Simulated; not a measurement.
## Cr started on a Si site in 4H-SiC, 96 atoms, charge −1

Level of theory: DFT, PBEsol, PAW, plane waves.

Command:

```sh
dft run in.yaml --threads 8 --pin off --max-ram 118750MiB --runs-dir r --events-out ev --progress --plain --backend cuda --devices 0, --max-vram 170GiB
```

The input less its lattice and atoms (starting moments on atoms near the defect: 1 μB in all):

```yaml
crystal:
  symmetry: { detect: false }
kpoints:
  mp_grid: { grid: [1, 1, 1], shift: [0.25, 0.25, 0.25] }
hamiltonian:
  xc: pbesol
total_charge: -1
magnetization:
  spin_polarized: true
  initial_magnetization: 1
  spin_locking: { lock_magnetization: hard }
scf:
  occupations: { method: fermi_dirac, width: 0.01 }
relax:
  f_tol: 0.03
  max_steps: 80
  escape_saddle: false
  adjacent_minimum: "off"
output:
  forces: true
  eigenvalues: true
  populations: true
  charged_corrections: { epsilon: 9.7 }
```

Start:

```xyz
96
Lattice="9.2342 0.0000 0.0000 0.0000 10.6627 0.0000 0.0000 0.0000 10.0759" Properties=species:S:1:pos:R:3 pbc="T T T"
Si    9.2317   10.6556    5.0155
Si    3.0670    0.0433    5.0164
Si    1.5310    2.6958    4.9983
Si    9.2308    5.3337    5.0398
Si    6.1687   10.6392    5.0157
Si    4.6078    2.6582    5.0102
Si    1.5311    7.9762    5.0360
Si    7.7245    2.6598    4.9864
Si    6.1400    5.3488    5.0588
Si    4.6044    8.0432    5.0405
Si    7.7274    7.9698    5.0455
Si    9.2126    1.7378    2.5134
Si    3.0953    1.7579    2.5272
Si    1.5330    4.4227    2.5017
Si    0.0029    7.1299    2.5077
Si    6.1353    1.7539    2.5074
Si    4.6142    4.4486    2.4991
Si    3.1256    7.0859    2.5117
Si    1.5516    9.7661    2.5253
Si    7.7049    4.4436    2.5633
Si    6.1670    7.0927    2.5174
Si    4.6416    9.7431    2.5278
Si    7.6804    9.7800    2.5496
Si    1.5567    0.8806    7.5670
Si    9.2313    3.5892    7.5605
Si    4.6202    0.8713    7.5580
Si    3.1086    3.5783    7.5748
Si    1.5617    6.2455    7.5761
Si    0.0434    8.8459    7.5585
Si    7.6996    0.8834    7.5425
Si    6.1556    3.5411    7.5325
Si    4.6064    6.2109    7.5389
Si    3.0883    8.8676    7.5436
Si    7.7168    6.2291    7.5635
Si    6.1792    8.8598    7.5696
Si    0.0069    0.0129    0.0062
Si    3.0679    0.0023    0.0041
Si    1.5190    2.6946    0.0116
Si    9.1611    5.3413    0.0266
Si    6.1540   10.6306   10.0596
Si    4.6311    2.6526    0.0221
Si    3.0940    5.3611   10.0680
Si    1.5222    8.0044    0.0134
Si    7.7199    2.7020   10.0458
Si    6.1827    5.3157   10.0407
Si    4.6093    7.9835   10.0678
Si    7.6872    8.0056    0.0131
Cr    3.0969    5.3012    5.0354
C     0.0248    0.0075    1.8683
C     3.1006    0.0182    1.8836
C     1.5590    2.6685    1.9012
C     0.0057    5.3512    1.8701
C     6.1695   10.6601    1.8613
C     4.6277    2.6862    1.9145
C     3.0937    5.3378    1.8898
C     1.5159    7.9987    1.8562
C     7.7205    2.6780    1.8780
C     6.1688    5.3311    1.8753
C     4.6186    8.0362    1.8938
C     7.7219    8.0088    1.8993
C     0.0051   10.6234    6.9027
C     3.0595   10.6377    6.9192
C     1.5394    2.6631    6.8945
C     9.2021    5.3559    6.9146
C     6.1878    0.0265    6.9191
C     4.6159    2.6814    6.9118
C     3.0685    5.3641    6.9250
C     1.5529    7.9909    6.9183
C     7.6973    2.6570    6.9001
C     6.1334    5.3494    6.9532
C     4.6279    8.0172    6.9630
C     7.6511    7.9719    6.8947
C     0.0047    1.7596    4.4315
C     3.0788    1.7972    4.3727
C     1.5254    4.4520    4.3744
C     9.2034    7.0808    4.4006
C     6.1416    1.8010    4.4011
C     4.6163    4.4278    4.4083
C     3.0918    7.0831    4.4015
C     1.5317    9.7834    4.3953
C     7.7129    4.4516    4.4003
C     6.1309    7.0738    4.4261
C     4.5680    9.7465    4.4102
C     7.7193    9.7938    4.4265
C     1.5785    0.8928    9.4811
C     9.1993    3.5790    9.4365
C     4.5796    0.8870    9.4339
C     3.0715    3.5410    9.4445
C     1.5059    6.2537    9.4250
C     9.2247    8.8775    9.4692
C     7.6589    0.8963    9.4134
C     6.1380    3.5457    9.4398
C     4.5895    6.1969    9.4173
C     3.0756    8.8789    9.4836
C     7.7027    6.2152    9.4300
C     6.1879    8.9027    9.3963
```

Steps:

```csv
step,energy less the first (eV),largest force component (eV/Å)
start,0.000,1.780
1,-1.227,1.034
2,-1.380,2.190
3,-1.690,0.546
4,-1.713,0.086
5,-1.714,0.017
```

End:

```xyz
96
Lattice="9.2342 0.0000 0.0000 0.0000 10.6627 0.0000 0.0000 0.0000 10.0759" Properties=species:S:1:pos:R:3 pbc="T T T"
Si    9.2290    0.0024    5.0334
Si    3.0760   10.6594    5.0303
Si    1.5448    2.6658    5.0291
Si    0.0186    5.3426    5.0320
Si    6.1642   10.6622    5.0340
Si    4.6173    2.6588    5.0342
Si    1.5370    7.9876    5.0309
Si    7.6955    2.6747    5.0313
Si    6.1552    5.3297    5.0355
Si    4.6207    7.9992    5.0312
Si    7.6942    7.9939    5.0295
Si    0.0005    1.7782    2.5200
Si    3.0773    1.7757    2.5152
Si    1.5316    4.4419    2.5159
Si    9.2331    7.1094    2.5119
Si    6.1567    1.7801    2.5212
Si    4.6253    4.4341    2.5179
Si    3.0733    7.1182    2.5157
Si    1.5367    9.7729    2.5213
Si    7.6962    4.4473    2.5252
Si    6.1546    7.1080    2.5169
Si    4.6182    9.7744    2.5190
Si    7.6948    9.7733    2.5164
Si    1.5378    0.8870    7.5490
Si    0.0016    3.5574    7.5479
Si    4.6204    0.8852    7.5485
Si    3.0844    3.5529    7.5425
Si    1.5468    6.2194    7.5295
Si    0.0015    8.8871    7.5486
Si    7.6958    0.8920    7.5488
Si    6.1565    3.5563    7.5496
Si    4.6226    6.2191    7.5515
Si    3.0768    8.8839    7.5493
Si    7.6981    6.2163    7.5493
Si    6.1582    8.8856    7.5490
Si    9.2321    0.0005   10.0704
Si    3.0762   10.6598   10.0708
Si    1.5387    2.6639   10.0699
Si    9.2333    5.3363   10.0662
Si    6.1555    0.0012   10.0713
Si    4.6140    2.6629   10.0684
Si    3.0765    5.3328   10.0650
Si    1.5338    7.9962   10.0659
Si    7.6944    2.6697   10.0726
Si    6.1570    5.3353   10.0719
Si    4.6179    7.9990   10.0712
Si    7.6926    7.9981   10.0693
Cr    3.0984    5.3315    5.0234
C     9.2334    0.0010    1.8825
C     3.0777   10.6599    1.8830
C     1.5398    2.6624    1.8793
C     9.2321    5.3344    1.8750
C     6.1576    0.0017    1.8837
C     4.6169    2.6586    1.8775
C     3.0810    5.3313    1.8860
C     1.5338    8.0000    1.8748
C     7.6965    2.6688    1.8857
C     6.1601    5.3337    1.8814
C     4.6196    8.0001    1.8807
C     7.6939    7.9978    1.8801
C     9.2320   10.6627    6.9229
C     3.0790   10.6612    6.9212
C     1.5395    2.6619    6.9216
C     0.0015    5.3313    6.9224
C     6.1609   10.6600    6.9226
C     4.6233    2.6558    6.9241
C     3.0926    5.3276    6.9756
C     1.5378    8.0026    6.9208
C     7.6955    2.6681    6.9217
C     6.1621    5.3327    6.9251
C     4.6204    7.9999    6.9234
C     7.6973    7.9944    6.9202
C     9.2297    1.7715    4.4116
C     3.0803    1.7675    4.4076
C     1.4824    4.4133    4.3838
C     9.2296    7.1152    4.4021
C     6.1649    1.7691    4.4130
C     4.6839    4.3923    4.3841
C     3.0704    7.1869    4.3824
C     1.5285    9.7819    4.4140
C     7.6986    4.4534    4.4170
C     6.1584    7.1083    4.4102
C     4.6252    9.7822    4.4110
C     7.6944    9.7692    4.4089
C     1.5370    0.8862    9.4448
C     9.2337    3.5560    9.4452
C     4.6157    0.8850    9.4448
C     3.0761    3.5487    9.4483
C     1.5339    6.2237    9.4418
C     9.2289    8.8887    9.4433
C     7.6935    0.8923    9.4464
C     6.1537    3.5561    9.4468
C     4.6217    6.2252    9.4533
C     3.0760    8.8846    9.4452
C     7.6930    6.2235    9.4433
C     6.1557    8.8892    9.4444
```

The run converged.

Time: 5.9 s of wall time on one NVIDIA GB200 with 8 processor threads, on a host shared with other runs; peak host memory 2 GiB.

(1) How much energy did the relaxation gain, and which atom moved most?

The moment started at 1 μB and ended at 1.0 μB; no other spin state is shown. The one k point has no symmetry partners, which can distort the end along one axis.

Results:

(1) 1.71 eV in 5 steps, from a start with small random displacements; atom 79 (C) moved 0.11 Å, the median atom 0.03 Å (drift of the whole cell removed).
